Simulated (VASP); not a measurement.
# TePt (F-43m) in VASP: a series of runs

Runs on TePt. Level: PBE. Tasks: single point.

All numbers are computed with VASP 6.6.1; they aren't measurements. Logs are shortened: lines on timing, memory, paths and dates and some standing lists are left out, and cuts for length are marked.

### Step 1. Starting point

It takes space group F-43m (No. 216, cubic). Conventional cell: a = 6.031 Å, b = 6.031 Å, c = 6.031 Å, α = 90.00°, β = 90.00°, γ = 90.00°. Pt (site symmetry -43m) has 4 Te at 2.61 Å as nearest neighbours. Te (site symmetry -43m) has 4 Pt at 2.61 Å as nearest neighbours.

Measurements of this composition are mostly on another form, of space group No. 166.

### Step 2. Single point, PBE

Contents of INCAR:

```
  ALGO = Normal
  EDIFF = 1E-6
  ENCUT = 520
  GGA = PE
  ISIF = 2
  ISMEAR = -1
  LASPH = T
  LCHARG = T
  LELF = T
  LREAL = F
  LVHAR = T
  LWAVE = F
  NBANDS = 15
  NELM = 60
  PREC = Accurate
  SIGMA = 0.05
```

Contents of KPOINTS:

```
k-points
0
Gamma
  9 9 9
```

Contents of POSCAR:

```
TePt
1.0
    0.0000000000      3.0156283354      3.0156283354
    3.0156283354      0.0000000000      3.0156283354
    3.0156283354      3.0156283354      0.0000000000
Pt Te
1 1
Direct
    0.0000000000      0.0000000000      0.0000000000
    0.2500000000      0.2500000000      0.2500000000
```

Potentials or basis: VASP PAW PBE potentials, release 64 (Pt, Te).

Launch:

```bash
> cat potpaw_PBE.64/Pt/POTCAR potpaw_PBE.64/Te/POTCAR > POTCAR
> mpirun -np 1 vasp_std > vasp.out
```

OUTCAR:

```text
EDIFF = 1E-6
   ENCUT = 520
   GGA = PE
   ISIF = 2
   ISMEAR = -1
   LASPH = T
   LREAL = F
   NELM = 60
   PREC = Accurate

 ion  position               nearest neighbor table
   1  0.000  0.000  0.000-   2 2.61   2 2.61   2 2.61   2 2.61
   2  0.250  0.250  0.250-   1 2.61   1 2.61   1 2.61   1 2.61

  LATTYP: Found a face centered cubic cell.
 ALAT       =     6.0312566708

  Lattice vectors:

 A1 = (   0.0000000000,   3.0156283354,   3.0156283354)
 A2 = (   3.0156283354,   0.0000000000,   3.0156283354)
 A3 = (   3.0156283354,   3.0156283354,   0.0000000000)

Analysis of symmetry for initial positions (statically):
=====================================================================
 Subroutine PRICEL returns:
 Original cell was already a primitive cell.

 Routine SETGRP: Setting up the symmetry group for a
 face centered cubic supercell.

 Subroutine GETGRP returns: Found 24 space group operations
 (whereof 24 operations were pure point group operations)
 out of a pool of 48 trial point group operations.

The static configuration has the point symmetry T_d .

Analysis of symmetry for dynamics (positions and initial velocities):
=====================================================================
 Subroutine PRICEL returns:
 Original cell was already a primitive cell.

 Routine SETGRP: Setting up the symmetry group for a
 face centered cubic supercell.

 Subroutine GETGRP returns: Found 24 space group operations
 (whereof 24 operations were pure point group operations)
 out of a pool of 48 trial point group operations.

The dynamic configuration has the point symmetry T_d .

 Subroutine INISYM returns: Found 24 space group operations
 (whereof 24 operations are pure point group operations),
 and found     1 'primitive' translations

----------------------------------------------------------------------------------------

                                     Primitive cell

  volume of cell :      54.8483

  direct lattice vectors                    reciprocal lattice vectors
     0.000000000  3.015628335  3.015628335    -0.165802925  0.165802925  0.165802925
     3.015628335  0.000000000  3.015628335     0.165802925 -0.165802925  0.165802925
     3.015628335  3.015628335  0.000000000     0.165802925  0.165802925 -0.165802925

  length of vectors
     4.264742491  4.264742491  4.264742491     0.287179091  0.287179091  0.287179091

  position of ions in fractional coordinates (direct lattice)
     0.000000000  0.000000000  0.000000000
     0.250000000  0.250000000  0.250000000

[... 81 lines left out ...]
   NFREE  =      0    steps in history (QN), initial steepest desc. (CG)
   ISIF   =      2    stress and relaxation
   ISYM   =      2    0-nonsym 1-usesym 2-fastsym
   POTIM  = 0.5000    time-step for ionic-motion
   TEBEG  =    0.0;   TEEND  =   0.0 temperature during run
   PSTRESS=    0.0 pullay stress
   NELECT =      16.0000    total number of electrons
   NUPDOWN=      -1.0000    fix difference up-down
   EMIN   =  10.00;   EMAX   =-10.00  energy-range for DOS
   EFERMI =   0.00;   METHOD = LEGACY
   ISMEAR =    -1;   SIGMA  =   0.05  broadening in eV -4-tet -1-fermi 0-gaus
   EFERMI_NEDOS =   21; number of points for ismear=-14 and -15
   IALGO  =     38    algorithm
   IMIX   =      4    mixing-type and parameters
     AMIX     =   0.40;   BMIX     =  1.00
     AMIX_MAG =   1.60;   BMIX_MAG =  1.00
  volume/ion in A,a.u.               =      27.42       185.07
  Fermi-wavevector in a.u.,A,eV,Ry     =   1.085743  2.051757 16.039061  1.178838
  Thomas-Fermi vector in A             =   2.221864
   LORBIT       =      0    0 simple, 1 ext, 2 COOP (PROOUT), +10 PAW based schemes
   GGA     = PE    functional components
   LHFCALC =     F    Hartree Fock is set to
   AEXX    =    0.0000 exact exchange contribution
   IVDW    =     0    specifies the selected vdW correction
   LEPSILON=     F    determine dielectric tensor
   LRPA    =     F    only Hartree local field effects (RPA)
 non-spin polarized calculation
  energy-cutoff  :      520.00
  volume of cell :       54.85
 maximum number of plane-waves:      1486
   NGX = 15   NGY = 15   NGZ = 15

 number of electron      16.0000002 magnetization

 Free energy of the ion-electron system (eV)
  ---------------------------------------------------
  ext. energy  EPLUGINS =         0.00000000
  ---------------------------------------------------
  free energy    TOTEN  =        -9.45996825 eV

  energy without entropy =       -9.44814723  energy(sigma->0) =       -9.45405774

 E-fermi :   6.1436     XC(G=0):  -9.7754

 val. band max:        6.1113877085   @ k =   0.4444   0.3333   0.1111
 cond. band min:       6.1876393890   @ k =  -0.4444   0.2222   0.0000
 fundamental gap:      0.0762516806
 Fermi energy:         6.1436116191

 k-point     1 :       0.0000    0.0000    0.0000
  band No.  band energies     occupation
      1      -6.6836      2.00000
      2       1.2410      2.00000
      3       1.2410      2.00000
      4       1.2410      2.00000
      5       3.3028      2.00000
      6       3.3028      2.00000
      7       7.8482      0.00000
      8       8.6608      0.00000
      9       8.6608      0.00000
     10       8.6608      0.00000
     11      11.7369      0.00000
     12      11.7369      0.00000
     13      11.7369      0.00000
     14      14.4872      0.00000
[... 401 lines left out ...]
      2       0.1305      2.00000
      3       2.1345      2.00000
      4       2.1345      2.00000
      5       3.2067      2.00000
      6       3.5325      2.00000
      7       3.8718      2.00000
      8       4.9631      2.00000
      9       4.9631      2.00000
     10      10.1378      0.00000
     11      10.4603      0.00000
     12      16.1512      0.00000
     13      16.9861      0.00000
     14      16.9861      0.00000
     15      17.0906      0.00000

 [... further k-points ...]
[... 5 lines left out ...]
  --------------------------------------------------------------------------------------
  -------------------------------------------------------------------------------------
  Total       -0.0831258     -0.0831258     -0.0831258      0.0000000      0.0000000      0.0000000
  in kB       -2.4281920     -2.4281920     -2.4281920      0.0000000      0.0000000      0.0000000
  external PRESSURE =      -2.4281920 kB  Pullay stress =       0.0000000 kB

 VOLUME and BASIS-vectors are now :
 -----------------------------------------------------------------------------
  energy-cutoff  :      520.00
  volume of cell :       54.85
      direct lattice vectors                 reciprocal lattice vectors
     0.000000000  3.015628335  3.015628335    -0.165802925  0.165802925  0.165802925
     3.015628335  0.000000000  3.015628335     0.165802925 -0.165802925  0.165802925
     3.015628335  3.015628335  0.000000000     0.165802925  0.165802925 -0.165802925

 POSITION                                       TOTAL-FORCE (eV/Angst)
 -----------------------------------------------------------------------------------
      0.00000      0.00000      0.00000         0.000000      0.000000     -0.000000
      1.50781      1.50781      1.50781        -0.000000     -0.000000      0.000000
 -----------------------------------------------------------------------------------
    total drift:                               -0.000000     -0.000000     -0.000000

  FREE ENERGIE OF THE ION-ELECTRON SYSTEM (eV)
  ---------------------------------------------------
  free  energy   TOTEN  =        -9.4599682509 eV

  energy  without entropy=       -9.4481472290  energy(sigma->0) =       -9.45405774
```

OSZICAR:

```text
N       E                     dE             d eps       ncg     rms          rms(c)
DAV:   1     0.715768430172E+02    0.71577E+02   -0.67159E+03  1050   0.906E+02
DAV:   2    -0.732869913523E+01   -0.78906E+02   -0.70631E+02  1260   0.175E+02
DAV:   3    -0.961741450396E+01   -0.22887E+01   -0.22748E+01  1323   0.309E+01
DAV:   4    -0.964632777747E+01   -0.28913E-01   -0.28911E-01  1491   0.358E+00
DAV:   5    -0.964649727007E+01   -0.16949E-03   -0.16949E-03  1400   0.207E-01    0.897E+00
DAV:   6    -0.950048455278E+01    0.14601E+00   -0.50358E-01  1148   0.604E+00    0.536E+00
DAV:   7    -0.946834374482E+01    0.32141E-01   -0.54910E-02  1183   0.196E+00    0.257E+00
DAV:   8    -0.946005917687E+01    0.82846E-02   -0.26601E-02  1316   0.132E+00    0.425E-01
DAV:   9    -0.945999932838E+01    0.59848E-04   -0.54777E-04  1342   0.157E-01    0.342E-01
DAV:  10    -0.945995935202E+01    0.39976E-04   -0.39879E-04  1211   0.120E-01    0.424E-02
DAV:  11    -0.945996220442E+01   -0.28524E-05   -0.30182E-05  1372   0.333E-02    0.208E-02
DAV:  12    -0.945996715972E+01   -0.49553E-05   -0.32545E-06  1148   0.110E-02    0.101E-02
DAV:  13    -0.945996825746E+01   -0.10977E-05   -0.13834E-06  1156   0.768E-03    0.336E-03
DAV:  14    -0.945996825086E+01    0.66009E-08   -0.82399E-08   728   0.198E-03
   1 F= -.94599683E+01 E0= -.94540577E+01  d E =-.118210E-01
```

stdout:

```text
POSCAR found type information on POSCAR PtTe
 POSCAR found :  2 types and       2 ions
 scaLAPACK will be used
 LDA part: xc-table for (Slater+PW92), standard interpolation
 POSCAR, INCAR and KPOINTS ok, starting setup
 FFT: planning ... GRIDC
 FFT: planning ... GRID_SOFT
 FFT: planning ... GRID
 WAVECAR not read
 entering main loop
```

Wall time 12 s (1 thread of Intel Xeon 6975P-C (Granite Rapids), shared host); peak memory 0.18 GiB.

What came out:

```yaml
Free_energy: -9.4600 eV
Pressure: -0.2 GPa
Band_gap_on_the_k_mesh: none (metal or under the smearing width)
```

### Step 3. Single point, PBE (volume scaled by 1.02)

Contents of INCAR:

```
ALGO = Normal
EDIFF = 1E-7
ENCUT = 520
GGA = PE
ISIF = 2
ISMEAR = -1
LASPH = True
LCHARG = False
LREAL = False
LWAVE = False
NBANDS = 15
NELM = 80
PREC = Accurate
SIGMA = 0.05
```

KPOINTS is that of step 2.

Contents of POSCAR:

```
TePt
1.0
    0.0000000000      3.0355999660      3.0355999660
    3.0355999660      0.0000000000      3.0355999660
    3.0355999660      3.0355999660      0.0000000000
Pt Te
1 1
Direct
    0.0000000000      0.0000000000      0.0000000000
    0.2500000000      0.2500000000      0.2500000000
```

Potentials or basis: VASP PAW PBE potentials, release 64 (Pt, Te).

Launch:

```bash
> cat potpaw_PBE.64/Pt/POTCAR potpaw_PBE.64/Te/POTCAR > POTCAR
> mpirun -np 1 vasp_std > vasp.out
```

Wall time 12 s (1 thread of Intel Xeon 6975P-C (Granite Rapids), shared host); peak memory 0.19 GiB.

The run converged. Its results:

```yaml
Free_energy: -9.4531 eV
Pressure: -1.8 GPa
Band_gap_on_the_k_mesh: none (metal or under the smearing width)
```

Levels at points of the mesh, in eV from the Fermi level:
```csv
k point,band 6,band 7,band 8,band 9,band 10,band 11
"(0.00, 0.00, 0.00)",-2.75,1.62,2.44,2.44,2.44,5.58
```
